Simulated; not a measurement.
## Polymorphs of Zn₄SnN

All numbers below come from DFT PBE, scalar-relativistic, plane waves, PAW. Settings: cutoff 420 eV, Γ-centred meshes spaced at most about 0.3 Å⁻¹, and about 0.25 Å⁻¹ or finer for metals (2π included), Gaussian smearing. No spin polarisation.

The zero of energy is the elements' standard structures at the same level (N₂ as a molecule); no fitted shifts are applied. The references include grey tin.

All energies are static (0 K, no zero-point motion). Larger cells and other orderings weren't all tried, so the list isn't exhaustive. The k mesh leaves some 4 meV/atom of noise in the energy of each metallic cell.

Invented guesses were relaxed alike, and ends that match in structure were merged. ΔE counts from the first row. Coordination counts Sn or Zn atoms around N (for each partner element, those within 1.25 times its shortest distance or 1.15 times the sum of covalent radii, where it is the nearest in units of that sum or under 1.3; the shortest distance is added where it is long for a bond). The ends were matched against large subsets of the Crystallography Open Database and the Materials Project, so a missing match doesn't prove that a structure is unreported.

| # | reached from | type and space group | atoms | Å³/atom | coordination | ΔE (meV/atom) | gap on mesh (eV) | in databases |
| --- | --- | --- | --- | --- | --- | --- | --- | --- |
| 1 | KLaF4 type (P4/mmm) | P4/mmm (No. 123) | 6 | 17.4 | N 8 from 2.3 Å | 0 | 0.00 | no match |
| 2 | LaSiNi4 type (Cmmm) | Cmmm (No. 65) | 6 | 17.2 | N 4 | 6 | 0.00 | no match |
| 3 | HfNbB4 type (P6/mmm) | P6/mmm (No. 191) | 6 | 16.9 | N 12 from 2.8 Å | 343 | 0.00 | no match |
| 4 | random cell | I4/mmm (No. 139) | 6 | 20.7 | N 2 | 370 | 0.00 | no match |
| 5 | NdCu4Ag type (F-43m) | F-43m (No. 216) | 6 | 16.0 | N 4 from 3.1 Å | 394 | 0.00 | no match |

The first two are tied within the noise. The first: Space group P4/mmm (No. 123), tetragonal, a = 3.636 Å, c = 7.894 Å. Zn has 2 N at 2.31 Å, 4 Zn at 2.57 Å, 1 Zn at 2.84 Å and 2 Sn at 3.11 Å; Sn has 8 Zn at 3.11 Å and 4 Sn at 3.64 Å; around N lie 8 Zn at 2.31 Å. Its energy over the elements is +0.38 eV/atom. A positive value: parting into the elements would lower its energy. An observed structure of this formula, if there is one, may be missing.

```
Zn Sn N
1.0
     3.63646    0.00000    0.00000
     0.00000    3.63646    0.00000
     0.00000    0.00000    7.89407
Zn Sn N
4 1 1
Direct
  0.50000 0.00000 0.67976
  0.00000 0.50000 0.32024
  0.50000 0.00000 0.32024
  0.00000 0.50000 0.67976
  0.00000 0.00000 0.00000
  0.50000 0.50000 0.50000
```

The second: Space group Cmmm (No. 65), orthorhombic, a = 5.536 Å, b = 12.399 Å, c = 3.010 Å. Zn on a site of symmetry m2m is surrounded by 2 N at 2.05 Å, 5 Zn at 2.67–2.77 Å, 2 Zn at 3.01 Å and 2 Sn at 3.10 Å; Zn on a site of symmetry 2/m is surrounded by 6 Zn at 2.67–2.77 Å and 2 Zn at 3.01 Å; around Sn lie 2 Sn at 3.01 Å, 4 Zn at 3.10 Å and 4 N at 3.15 Å; around N lie 4 Zn at 2.05 Å, 2 N at 3.01 Å and 4 Sn at 3.15 Å. Counting Sn or Zn atoms around N, the first has N 8 from 2.3 Å and the second has N 4. Cells relaxed within their symmetry can be saddle points.

```
Zn Sn N
1.0
     2.76806   -6.19937    0.00000
     2.76806    6.19937    0.00000
     0.00000    0.00000    3.00974
Zn Sn N
4 1 1
Direct
  0.38832 0.61168 0.00000
  0.61168 0.38832 0.00000
  0.50000 0.00000 0.50000
  0.00000 0.50000 0.50000
  0.00000 0.00000 0.00000
  0.50000 0.50000 0.50000
```
